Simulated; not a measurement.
Method: DFT PBE, scalar-relativistic, plane waves, PAW. Each cell gets a short relaxation within its symmetry: 420 eV, a coarse mesh through Γ, smearing of 0.2 eV, at most 16 steps to 0.08 eV/Å and 0.8 GPa. No spin polarisation. Energies are free energies per atom, good to about 0.1 eV/atom between metallic cells, end volumes are rough, and groups of ends are read at 0.1 Å.

Two trial cells of SnBi₄Te, not yet relaxed:

A.

```cif
data_structure
_symmetry_space_group_name_H-M 'P6/mmm'
_symmetry_Int_Tables_number 191
_cell_length_a 4.4150
_cell_length_b 4.4150
_cell_length_c 9.1779
_cell_angle_alpha 90.000
_cell_angle_beta 90.000
_cell_angle_gamma 120.000
_cell_volume 154.93
loop_
_atom_site_label
_atom_site_type_symbol
_atom_site_symmetry_multiplicity
_atom_site_Wyckoff_symbol
_atom_site_fract_x
_atom_site_fract_y
_atom_site_fract_z
_atom_site_occupancy
Sn1 Sn 1 b 0.00000 0.00000 0.50000 1
Bi1 Bi 4 h 0.33333 0.66667 0.74327 1
Te1 Te 1 a 0.00000 0.00000 0.00000 1
```

B.

```cif
data_structure
_symmetry_space_group_name_H-M 'P6/mmm'
_symmetry_Int_Tables_number 191
_cell_length_a 5.8464
_cell_length_b 5.8464
_cell_length_c 6.6131
_cell_angle_alpha 90.000
_cell_angle_beta 90.000
_cell_angle_gamma 120.000
_cell_volume 195.76
loop_
_atom_site_label
_atom_site_type_symbol
_atom_site_symmetry_multiplicity
_atom_site_Wyckoff_symbol
_atom_site_fract_x
_atom_site_fract_y
_atom_site_fract_z
_atom_site_occupancy
Sn1 Sn 1 a 0.00000 0.00000 0.00000 1
Bi1 Bi 4 h 0.33333 0.66667 0.71830 1
Te1 Te 1 b 0.00000 0.00000 0.50000 1
```

Question: Compare their energies before and after the relaxation.

Answer: As given, B is lower by 1.53 eV/atom. Relaxed, both reach the same group and a like arrangement, but the cells still differ (a = 5.559 Å, c = 7.044 Å against a = 5.817 Å, c = 6.432 Å), so on their coarse meshes (4×4×2 and 3×3×3) they end as two strained forms of one type, 0.00 eV/atom apart, too close to order. A goes from P6/mmm at 25.8 Å³/atom to P6/mmm at 31.4 Å³/atom and gains 1.63 eV/atom. B goes from P6/mmm at 32.6 Å³/atom to P6/mmm at 31.4 Å³/atom and gains 0.11 eV/atom. The closest pair in A goes from Bi–Bi at 2.55 Å to Bi–Bi at 3.21 Å. The closest pair in B goes from Bi–Bi at 2.89 Å to Bi–Bi at 3.17 Å. At the end, in A: Sn is surrounded by 2 Te at 3.52 Å and 12 Bi at 3.68 Å; Bi has 3 Bi at 3.21 Å, 2 Bi at 3.44–3.61 Å, 3 Te at 3.64 Å and 3 Sn at 3.68 Å; around Te lie 2 Sn at 3.52 Å and 12 Bi at 3.64 Å. The lowest end among all the guesses of this search lies 0.22 eV/atom under the better of the two.

These runs have no spin–orbit coupling, which can matter for Bi and Te.

Time and hardware: of two of the runs behind this (PBE cell relaxation; inputs of 6 atoms), the shorter needed 37 s of wall time and the longer 2.1 min, on one thread of Intel Xeon Platinum 8259CL (Skylake/Cascade Lake). Launch command: `dft run input.yaml --threads 1 --pin off --max-ram 2560MiB --backend cpu --events-out ev --progress --plain --runs-dir out`. The hosts were shared with other jobs. The program was a development build.
